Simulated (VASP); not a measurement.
# Cr (Pm-3m) in VASP: further runs

The runs below take Cr through single point, relaxation of cell and atoms, with PBE.

Program: VASP 6.6.1. These are calculated values, not measurements. Logs are shortened: lines on timing, memory, paths and dates and some standing lists are left out, and cuts for length are marked.

### 1 The crystal as given

It takes space group Pm-3m (No. 221, cubic). The conventional cell has a = 2.393 Å, b = 2.393 Å, c = 2.393 Å, α = 90.00°, β = 90.00°, γ = 90.00°. Cr (site symmetry m-3m) is surrounded by 6 Cr at 2.39 Å.

The cell was built by a generator and needn't be a form met in nature.

### 2 Single point, PBE, collinear spin, typed start

INCAR reads:

```
PREC = Accurate
ENCUT = 520
EDIFF = 1E-6
ISMEAR = 0
SIGMA = 0.1
LREAL = F
LASPH = T
NELM = 150
ALGO = Fast
ISIF = 2
LWAVE = F
LCHARG = F
ISPIN = 2
MAGMOM = 3
LORBIT = 11
LMAXMIX = 4
GGA = PE
NBANDS = 16
```

KPOINTS reads:

```
Automatic mesh
0
Gamma
  8 8 8
```

POSCAR reads:

```
Cr
1.0
    2.3928153992      0.0000000000      0.0000000000
    0.0000000000      2.3928153992      0.0000000000
    0.0000000000      0.0000000000      2.3928153992
Cr
1
Direct
    0.0000000000      0.0000000000      0.0000000000
```

Potentials or basis: VASP PAW PBE potentials, release 64 (Cr_pv).

Started as:

```sh
> cat potpaw_PBE.64/Cr_pv/POTCAR > POTCAR
> mpirun -np 1 vasp_std > vasp.out
```

OUTCAR:

```text
PREC = Accurate
   ENCUT = 520
   EDIFF = 1E-6
   ISMEAR = 0
   LREAL = F
   LASPH = T
   NELM = 150
   ISIF = 2
   ISPIN = 2
   LORBIT = 11
   GGA = PE

 ion  position               nearest neighbor table
   1  0.000  0.000  0.000-

  LATTYP: Found a simple cubic cell.
 ALAT       =     2.3928153992

  Lattice vectors:

 A1 = (   2.3928153992,   0.0000000000,   0.0000000000)
 A2 = (   0.0000000000,   2.3928153992,   0.0000000000)
 A3 = (   0.0000000000,   0.0000000000,   2.3928153992)

Analysis of symmetry for initial positions (statically):
=====================================================================
 Subroutine PRICEL returns:
 Original cell was already a primitive cell.

 Routine SETGRP: Setting up the symmetry group for a
 simple cubic supercell.

 Subroutine GETGRP returns: Found 48 space group operations
 (whereof 48 operations were pure point group operations)
 out of a pool of 48 trial point group operations.

The static configuration has the point symmetry O_h .

Analysis of symmetry for dynamics (positions and initial velocities):
=====================================================================
 Subroutine PRICEL returns:
 Original cell was already a primitive cell.

 Routine SETGRP: Setting up the symmetry group for a
 simple cubic supercell.

 Subroutine GETGRP returns: Found 48 space group operations
 (whereof 48 operations were pure point group operations)
 out of a pool of 48 trial point group operations.

The dynamic configuration has the point symmetry O_h .

Analysis of structural, dynamic, and magnetic symmetry:
=====================================================================
 Subroutine PRICEL returns:
 Original cell was already a primitive cell.

 Routine SETGRP: Setting up the symmetry group for a
 simple cubic supercell.

 Subroutine GETGRP returns: Found 48 space group operations
 (whereof 48 operations were pure point group operations)
 out of a pool of 48 trial point group operations.

The overall configuration has the point symmetry O_h .

 Subroutine INISYM returns: Found 48 space group operations
 (whereof 48 operations are pure point group operations),
 and found     1 'primitive' translations

----------------------------------------------------------------------------------------

                                     Primitive cell

  volume of cell :      13.7002

  direct lattice vectors                    reciprocal lattice vectors
     2.392815399  0.000000000  0.000000000     0.417917738  0.000000000  0.000000000
     0.000000000  2.392815399  0.000000000     0.000000000  0.417917738  0.000000000
     0.000000000  0.000000000  2.392815399     0.000000000  0.000000000  0.417917738

  length of vectors
     2.392815399  2.392815399  2.392815399     0.417917738  0.417917738  0.417917738

  position of ions in fractional coordinates (direct lattice)
     0.000000000  0.000000000  0.000000000

  ion indices of the primitive-cell ions
   primitive index   ion index
                 1           1

----------------------------------------------------------------------------------------

 KPOINTS: Automatic mesh

Automatic generation of k-mesh.
 Grid dimensions read from file:
 generate k-points for:    8    8    8

 Generating k-lattice:

  Cartesian coordinates                     Fractional coordinates (reciprocal lattice)
     0.052239717  0.000000000  0.000000000     0.125000000  0.000000000  0.000000000
     0.000000000  0.052239717  0.000000000     0.000000000  0.125000000  0.000000000
     0.000000000  0.000000000  0.052239717     0.000000000  0.000000000  0.125000000

  Length of vectors
     0.052239717  0.052239717  0.052239717

  Shift w.r.t. Gamma in fractional coordinates (k-lattice)
     0.000000000  0.000000000  0.000000000

 Subroutine IBZKPT returns following result:
 ===========================================

 Found     35 irreducible k-points:

 Following reciprocal coordinates:
            Coordinates               Weight
  0.000000  0.000000  0.000000      1.000000
  0.125000  0.000000  0.000000      6.000000
  0.250000  0.000000  0.000000      6.000000
  0.375000  0.000000  0.000000      6.000000
  0.500000  0.000000  0.000000      3.000000
  0.125000  0.125000  0.000000     12.000000
[... 16 lines left out ...]
  0.375000  0.375000  0.125000     24.000000
  0.500000  0.375000  0.125000     24.000000
 [... further k-points ...]
   k-points           NKPTS =     35   k-points in BZ     NKDIM =     35   number of bands    NBANDS=     16
   number of dos      NEDOS =    301   number of ions     NIONS =      1
   total plane-waves  NPLWV =   5832
   dimension x,y,z NGX =    18 NGY =   18 NGZ =   18
   dimension x,y,z NGXF=    36 NGYF=   36 NGZF=   36
   ions per type =               1
   NGX,Y,Z   is equivalent  to a cutoff of  12.51, 12.51, 12.51 a.u.
   NGXF,Y,Z  is equivalent  to a cutoff of  25.01, 25.01, 25.01 a.u.
 SYSTEM =  unknown system
   PREC   = accura    normal or accurate (medium, high low for compatibility)
   ISTART =      0    job   : 0-new  1-cont  2-samecut
   ICHARG =      2    charge: 1-file 2-atom 10-const
   ISPIN  =      2    spin polarized calculation?
   LNONCOLLINEAR =      F non collinear calculations
   LSORBIT =      F    spin-orbit coupling
   LASPH  =      T    aspherical Exc in radial PAW
   ENCUT  =  520.0 eV  38.22 Ry    6.18 a.u.   4.45  4.45  4.45*2*pi/ulx,y,z
   NELM   =    150;   NELMIN=  2; NELMDL= -5     # of ELM steps
   EDIFF  = 0.1E-05   stopping-criterion for ELM
   LREAL  =      F    real-space projection
   EDIFFG = 0.1E-04   stopping-criterion for IOM
   NSW    =      0    number of steps for IOM
   IBRION =     -1    ionic relax: 0-MD 1-quasi-New 2-CG
   NFREE  =      0    steps in history (QN), initial steepest desc. (CG)
   ISIF   =      2    stress and relaxation
   ISYM   =      2    0-nonsym 1-usesym 2-fastsym
   POTIM  = 0.5000    time-step for ionic-motion
   TEBEG  =    0.0;   TEEND  =   0.0 temperature during run
   PSTRESS=    0.0 pullay stress
   NELECT =      12.0000    total number of electrons
   NUPDOWN=      -1.0000    fix difference up-down
   EMIN   =  10.00;   EMAX   =-10.00  energy-range for DOS
   EFERMI =   0.00;   METHOD = LEGACY
   ISMEAR =     0;   SIGMA  =   0.10  broadening in eV -4-tet -1-fermi 0-gaus
   EFERMI_NEDOS =   21; number of points for ismear=-14 and -15
   IALGO  =     68    algorithm
   IMIX   =      4    mixing-type and parameters
     AMIX     =   0.40;   BMIX     =  1.00
     AMIX_MAG =   1.60;   BMIX_MAG =  1.00
  volume/ion in A,a.u.               =      13.70        92.45
  Fermi-wavevector in a.u.,A,eV,Ry     =   1.566364  2.959999 33.381846  2.453496
  Thomas-Fermi vector in A             =   2.668703
   LORBIT       =     11    0 simple, 1 ext, 2 COOP (PROOUT), +10 PAW based schemes
   GGA     = PE    functional components
   LHFCALC =     F    Hartree Fock is set to
   AEXX    =    0.0000 exact exchange contribution
   IVDW    =     0    specifies the selected vdW correction
   LEPSILON=     F    determine dielectric tensor
   LRPA    =     F    only Hartree local field effects (RPA)
 spin polarized calculation
 RMM-DIIS sequential band-by-band and
 Gauss-broadening in eV      SIGMA  =   0.10
  energy-cutoff  :      520.00
  volume of cell :       13.70
 maximum number of plane-waves:       384
 NGX is ok and might be reduce to    18
   NGX =  9   NGY =  9   NGZ =  9

 number of electron      12.0000018 magnetization       0.0969984

 Free energy of the ion-electron system (eV)
  ---------------------------------------------------
  ext. energy  EPLUGINS =         0.00000000
  ---------------------------------------------------
  free energy    TOTEN  =        -8.43035717 eV

  energy without entropy =       -8.41969402  energy(sigma->0) =       -8.42502559

 E-fermi :   8.7938     XC(G=0): -12.5869

 val. band max:        8.7909414102   @ k =   0.5000   0.2500   0.2500
 cond. band min:       8.7939787994   @ k =   0.5000   0.3750   0.1250
 fundamental gap:      0.0030373892
 Fermi energy:         8.7938201612

 spin component 1

 k-point     1 :       0.0000    0.0000    0.0000
  band No.  band energies     occupation
      1     -33.8814      1.00000
      2     -33.8814      1.00000
      3     -33.8814      1.00000
      4       1.6900      1.00000
      5       5.8493      1.00000
      6       5.8493      1.00000
[... 8 lines left out ...]
     15      32.1346      0.00000
     16      35.8820      0.00000

 k-point     2 :       0.1250    0.0000    0.0000
  band No.  band energies     occupation
      1     -34.0080      1.00000
      2     -33.8706      1.00000
      3     -33.8706      1.00000
      4       2.1524      1.00000
      5       5.9446      1.00000
      6       6.1642      1.00000
[... 8 lines left out ...]
     15      33.6004      0.00000
     16      38.4278      0.00000

 k-point     3 :       0.2500    0.0000    0.0000
  band No.  band energies     occupation
      1     -34.3079      1.00000
      2     -33.8445      1.00000
      3     -33.8445      1.00000
      4       3.3845      1.00000
      5       6.1826      1.00000
      6       6.9745      1.00000
[... 8 lines left out ...]
     15      33.8579      0.00000
     16      41.5330      0.00000

 k-point     4 :       0.3750    0.0000    0.0000
  band No.  band energies     occupation
      1     -34.6000      1.00000
      2     -33.8183      1.00000
      3     -33.8183      1.00000
      4       4.9286      1.00000
      5       6.4326      1.00000
      6       7.8163      1.00000
[... 8 lines left out ...]
     15      33.5518      0.00000
     16      39.5857      0.00000
[... 324 lines left out ...]
 k-point    22 :       0.5000    0.2500    0.1250
  band No.  band energies     occupation
      1     -34.6430      1.00000
      2     -34.1974      1.00000
      3     -33.8889      1.00000
      4       5.9019      1.00000
      5       7.2201      1.00000
      6       8.4358      1.00000
[... 8 lines left out ...]
     15      33.9243      0.00000
     16      39.0408      0.00000

 k-point    23 :       0.3750    0.3750    0.1250
  band No.  band energies     occupation
      1     -34.4948      1.00000
      2     -34.4822      1.00000
      3     -33.8734      1.00000
      4       5.3248      1.00000
      5       7.3977      1.00000
      6       8.9164      0.04150
[... 8 lines left out ...]
     15      35.5312      0.00000
     16      37.3304      0.00000

 k-point    24 :       0.5000    0.3750    0.1250
  band No.  band energies     occupation
      1     -34.6013      1.00000
      2     -34.4720      1.00000
      3     -33.8621      1.00000
      4       5.1268      1.00000
      5       7.5817      1.00000
      6       8.7000      0.90777
[... 8 lines left out ...]
     15      34.5447      0.00000
     16      36.6091      0.00000

 [... further k-points ...]

 spin component 2

 k-point     1 :       0.0000    0.0000    0.0000
  band No.  band energies     occupation
      1     -33.7833      1.00000
      2     -33.7833      1.00000
      3     -33.7833      1.00000
      4       1.7149      1.00000
      5       5.9110      1.00000
      6       5.9110      1.00000
[... 8 lines left out ...]
     15      32.1634      0.00000
     16      35.8792      0.00000

 k-point     2 :       0.1250    0.0000    0.0000
  band No.  band energies     occupation
      1     -33.9103      1.00000
      2     -33.7725      1.00000
      3     -33.7725      1.00000
      4       2.1775      1.00000
      5       6.0067      1.00000
      6       6.2257      1.00000
[... 8 lines left out ...]
     15      33.6214      0.00000
     16      38.4370      0.00000

 k-point     3 :       0.2500    0.0000    0.0000
  band No.  band energies     occupation
      1     -34.2111      1.00000
      2     -33.7463      1.00000
      3     -33.7463      1.00000
      4       3.4116      1.00000
      5       6.2457      1.00000
      6       7.0323      1.00000
[... 8 lines left out ...]
     15      33.8725      0.00000
     16      41.5820      0.00000

 k-point     4 :       0.3750    0.0000    0.0000
  band No.  band energies     occupation
      1     -34.5040      1.00000
      2     -33.7200      1.00000
      3     -33.7200      1.00000
      4       4.9644      1.00000
      5       6.4969      1.00000
      6       7.8571      1.00000
[... 8 lines left out ...]
     15      33.5645      0.00000
     16      39.6239      0.00000
[... 324 lines left out ...]
 k-point    22 :       0.5000    0.2500    0.1250
  band No.  band energies     occupation
      1     -34.5470      1.00000
      2     -34.1002      1.00000
      3     -33.7908      1.00000
      4       5.9647      1.00000
      5       7.2802      1.00000
      6       8.4991      0.99998
[... 8 lines left out ...]
     15      33.9675      0.00000
     16      39.0635      0.00000

 k-point    23 :       0.3750    0.3750    0.1250
  band No.  band energies     occupation
      1     -34.3983      1.00000
      2     -34.3857      1.00000
      3     -33.7753      1.00000
      4       5.3888      1.00000
      5       7.4613      1.00000
      6       9.0087      0.00119
[... 8 lines left out ...]
     15      35.5643      0.00000
     16      37.3573      0.00000

 k-point    24 :       0.5000    0.3750    0.1250
  band No.  band energies     occupation
      1     -34.5051      1.00000
      2     -34.3755      1.00000
      3     -33.7641      1.00000
      4       5.1940      1.00000
      5       7.6455      1.00000
      6       8.7940      0.49910
[... 8 lines left out ...]
     15      34.5804      0.00000
     16      36.6342      0.00000

 [... further k-points ...]
[... 5 lines left out ...]
  --------------------------------------------------------------------------------------
  -------------------------------------------------------------------------------------
  Total       -0.8487747     -0.8487747     -0.8487747      0.0000000      0.0000000     -0.0000000
  in kB      -99.2602621    -99.2602621    -99.2602621      0.0000000      0.0000000     -0.0000000
  external PRESSURE =     -99.2602621 kB  Pullay stress =       0.0000000 kB

 VOLUME and BASIS-vectors are now :
 -----------------------------------------------------------------------------
  energy-cutoff  :      520.00
  volume of cell :       13.70
      direct lattice vectors                 reciprocal lattice vectors
     2.392815399  0.000000000  0.000000000     0.417917738  0.000000000  0.000000000
     0.000000000  2.392815399  0.000000000     0.000000000  0.417917738  0.000000000
     0.000000000  0.000000000  2.392815399     0.000000000  0.000000000  0.417917738

 POSITION                                       TOTAL-FORCE (eV/Angst)
 -----------------------------------------------------------------------------------
      0.00000      0.00000      0.00000         0.000000      0.000000      0.000000
 -----------------------------------------------------------------------------------
    total drift:                                0.000000      0.000000     -0.000000

  FREE ENERGIE OF THE ION-ELECTRON SYSTEM (eV)
  ---------------------------------------------------
  free  energy   TOTEN  =        -8.4303571677 eV

  energy  without entropy=       -8.4196940192  energy(sigma->0) =       -8.42502559

 total charge

# of ion       s       p       d       tot
------------------------------------------
    1        0.427   6.275   4.255  10.957

 magnetization (x)

# of ion       s       p       d       tot
------------------------------------------
    1       -0.001   0.001   0.091   0.091
```

Wall time 27 s (1 thread of AMD EPYC 7R43 (Zen 3), shared host); peak memory 0.09 GiB.

What came out:

| Property | Result |
| --- | --- |
| Free energy | -8.4304 eV |
| Pressure | -9.9 GPa |
| Band gap on the k mesh | none (metal or under the smearing width) |
| Net moment | 0.10 μB per cell |
| Site moments | Cr +0.09 μB |
| Valence electrons inside the program's atomic spheres | Cr 10.96 |

### 3 Single point, PBE

This run uses another cell than the first one, of 11.91 Å³/atom, 0.870 times its volume.

INCAR reads:

```
SYSTEM = Cr
ALGO = Fast
EDIFF = 1E-6
ENCUT = 520
GGA = PE
ISIF = 2
ISMEAR = 0
LASPH = .TRUE.
LCHARG = .TRUE.
LELF = .TRUE.
LREAL = .FALSE.
LVHAR = .TRUE.
LWAVE = .FALSE.
NBANDS = 12
NELM = 100
PREC = Accurate
SIGMA = 0.1
```

KPOINTS reads:

```
k-points
0
G
  9 9 9
  0 0 0
```

POSCAR reads:

```
Cr
1.0
    1.3600898695      0.7852482523      1.8592400096
   -1.3600898695      0.7852482523      1.8592400096
    0.0000000000     -1.5704965046      1.8592400096
Cr
1
Direct
    0.0000000000      0.0000000000      0.0000000000
```

Potentials or basis: VASP PAW PBE potentials, release 64 (Cr_pv).

Started as:

```sh
> cat potpaw_PBE.64/Cr_pv/POTCAR > POTCAR
> mpirun -np 1 vasp_std > vasp.out
```

Run time: 15 s. Hardware: 1 thread of AMD EPYC 7R43 (Zen 3), shared host; peak memory 0.08 GiB.

It converged, with:

```
Free energy            : -9.1751 eV
Pressure               : -0.5 GPa
Band gap on the k mesh : none (metal or under the smearing width)
```

Stress tensor (GPa, compression positive):
```
-0.27  0.00  0.00
 0.00 -0.27  0.00
 0.00  0.00 -0.98
```

Levels at points of the mesh, in eV from the Fermi level:
```csv
k point,band 2,band 3,band 4,band 5,band 6,band 7,band 8,band 9,band 10,band 11
"(0.00, 0.00, 0.00)",-42.68,-42.48,-7.70,-1.59,-1.59,0.67,1.34,1.34,7.29,19.11
```

Caveat: the run has no spin polarisation.

(Continued in part 2 of 2.)
